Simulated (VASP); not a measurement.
A run of VASP 6.6.1 is set up as follows.

Contents of INCAR:

```
ALGO = Normal ; EDIFF = 1E-6
ENCUT = 520 ; GGA = PE
ISIF = 2 ; ISMEAR = 0
LASPH = True ; LCHARG = False
LREAL = False ; LWAVE = False
NBANDS = 26 ; NELM = 100
PREC = Accurate ; SIGMA = 0.1
```

File KPOINTS:

```
k-points
0
Gamma
  4 4 2
```

Contents of POSCAR:

```
BeS
1.0
   -1.7258244998      2.9892330417     -0.0001244571
    0.0000561893      0.0003808308      5.6628277820
    5.1495605006      2.9729090162      0.0003693403
Be S
4 4
Direct
    0.5000096521      0.0037559778      0.1665708924
    0.0000182734      0.0037604482      0.6665714080
   -0.0000097014      0.5037566613      0.3334221572
    0.4999763488      0.5037569201      0.8334212213
    0.4999885007      0.3782414251      0.1672651952
   -0.0000159106      0.3782435325      0.6672660301
    0.0000153765      0.8782420772      0.3327422421
    0.5000174604      0.8782429577      0.8327408536
```

Potentials or basis: VASP PAW PBE potentials, release 64 (Be, S).

Run with:

```bash
$ cat potpaw_PBE.64/Be/POTCAR potpaw_PBE.64/S/POTCAR > POTCAR
$ mpirun -np 1 vasp_std > vasp.out
```

Q: Estimate the pressure.

A: 0.0 GPa.

Q: Predict the band gap on the k mesh.

A: 3.87 eV.

Caveat: the k mesh is coarse (spacing up to 0.53 Å⁻¹), so the values aren't converged. A k mesh can miss the band edges.

Cost: the PBE single point behind this (8 atoms in its input) took 39 s of wall time on one MPI rank of Intel Xeon Platinum 8488C (Sapphire Rapids). The host was shared, so the time is rough.
